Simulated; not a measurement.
input.yaml

```yaml
crystal:
  lattice:
    - [2.8223334925, 0.0, 0.0]
    - [0.0, 2.8223334925, 0.0]
    - [0.0, 0.0, 2.8223334925]
  atoms:
    - { symbol: Ce, position: [0.0, 0.0, 0.0] }
hamiltonian:
  xc: lda
  pseudopotentials:
    kind: paw
    paw:
      Ce: "pseudopotentials/Ce.paw"
basis:
  ecutwfc: 420
  fft_grid_basis: typed
kpoints:
  mp_grid: { grid: [15, 15, 15], shift: [0, 0, 0] }
magnetization:
  spin_polarized: false
scf:
  occupations: { method: fermi_dirac, width: 0.1 }
```

Output

```
Warning: the record states the generating functional pbe (its physics header spells it `PBE`), which answers neither for hamiltonian.xc's functional nor for the lda family's — results may be inconsistent (PPs are generated against a specific XC)
band count auto-derived: 16 (N_el = 12.0; filled up to band 6; 10 by the electrons, moments and atoms)
Engine: dft, x86_64-unknown-linux-gnu
Pseudopotentials: kind: paw
Pseudopotential: Ce, paw, valence charge 12, recommended cutoff 420 eV (normal) 
Functional definition: SPW92
  exchange = slater_x
  correlation = pw_c
Crystal: 1 atoms, lattice volume = 22.481 Å³
Basis set: ecut = 420 eV, 461 PW (Γ)
Bands: 16, of which v1, the nominal top of the filled ones, is band 6 counted from 1 (5 counted from 0)
Symmetry: 48 space group operations
Space group: Pm-3m (ITA 221), of the structure as read, at distance tolerance 2.8e-5 Å
k-points: 120 of 3375
Non-local potential: Ce, projectors of the file, l = 0: 3, l = 1: 2, l = 2: 2, l = 3: 3
PAW form: soft (Blöchl's): semilocal exchange-correlation on the pseudo side does not see the compensation charge
PAW frozen core: Ce, regenerated for the run's functional, and the local potential with it (the file was generated under x = pbe(κ = 0.804, μ = 0.2195149727645171), c = pbe(β = 0.06672455060314922))
PAW one-centre angular grid: Ce, 590 points (default); XC on 64 Gauss nodes
Initial density: superposition of atomic densities (neutral atoms: chi_scale 0, normalization atom), corrected by the library's trained network
Initial wavefunctions: pseudopotential atomic-orbital guess
Functional: x = slater, c = lda
SCF iter   1: F=—  HF=-6397.491941 eV  |F-HF|=—  |Δ(HF+E_count)|=         —  Δρ=2.28e-2  dr2=9.33e-2  ethr=1.77e-3  ⟨swp⟩=5.7  Hψ=11426  notcnv=0  defer=1
SCF iter   2: F=—  HF=-6397.485304 eV  |F-HF|=—  |Δ(HF+E_count)|=   6.64e-3  Δρ=1.54e-2  dr2=4.48e-2  ethr=7.78e-4  ⟨swp⟩=2.0  Hψ=3703  notcnv=0
SCF iter   3: F=—  HF=-6397.478709 eV  |F-HF|=—  |Δ(HF+E_count)|=   6.60e-3  Δρ=2.00e-3  dr2=6.65e-4  ethr=3.73e-4  ⟨swp⟩=2.1  Hψ=2899  notcnv=0
SCF iter   4: F=—  HF=-6397.478509 eV  |F-HF|=—  |Δ(HF+E_count)|=   2.00e-4  Δρ=1.75e-4  dr2=5.79e-6  ethr=5.54e-6  ⟨swp⟩=2.0  Hψ=3157  notcnv=0
SCF iter   5: F=—  HF=-6397.478506 eV  |F-HF|=—  |Δ(HF+E_count)|=   3.47e-6  Δρ=4.56e-5  dr2=1.16e-7  ethr=4.83e-8  ⟨swp⟩=2.4  Hψ=2567  notcnv=0
SCF iter   6: F=-6397.478506 eV  HF=-6397.478506 eV  |F-HF|=5.82e-9  |Δ(HF+E_count)|=   3.02e-8  Δρ=9.78e-6  dr2=1.14e-8  ethr=8.33e-10  ⟨swp⟩=2.8  Hψ=3482  notcnv=0
SCF 1 converged in 6 iterations: F = -6397.478506 eV  dr2 = 1.14e-8
SCF converged after 6 iterations
Free energy (F): -6397.478506 eV
Harris-Foulkes:  -6397.478506 eV  (|F-HF|=5.82e-9)
Internal energy: -6397.383437 eV  (E = F + TS)
E sigma→0 (E₀):  -6397.430971 eV
Entropy (-TS):   -0.095068 eV (-95.068 meV/atom)
Fermi energy:    18.926773 eV
--- Per-component energies (eV) ---
  E_band       = 52.156894
  E_kinetic    = 377.950925
  E_local      = -273.979595  (includes V_loc(G=0)·N_el)
  E_nonlocal   = -30.949950
  E_hartree    = 100.307583
  E_xc         = -223.620682
  E_vxc        = -250.179985  (∫ρ·V_xc dr)
  E_paw        = -5305.255625  (= ΣΔE_a)
  E_vpaw       = 28.699460  (= ΣTr[D̂ρ^β])
  E_aug_tail   = 0.000000  (compensation charges beyond the density's cutoff)
  E_ewald      = -1042.271443
  E_core_change = 0.435350  (= ΣΔE_core)
  E_smearing   = -0.095068  (= −TS)
  E_closure    = 0.000000  (closes the sum)
  Σ components = -6397.478506   (vs F -6397.478506, Δ=0.00e0)
```

Launched by

```sh
dft run input.yaml --threads 4 --pin off --max-ram 8192MiB --backend cpu --events-out ev --progress --plain --runs-dir out
```

On 4 threads of Intel(R) Xeon(R) Processor @ 2.50GHz (Skylake/Cascade Lake) (shared host) this took about 6.3 s of wall time and 4.6 s of CPU time, with 0.33 GiB at the peak.

The f occupation was not exhaustively searched.
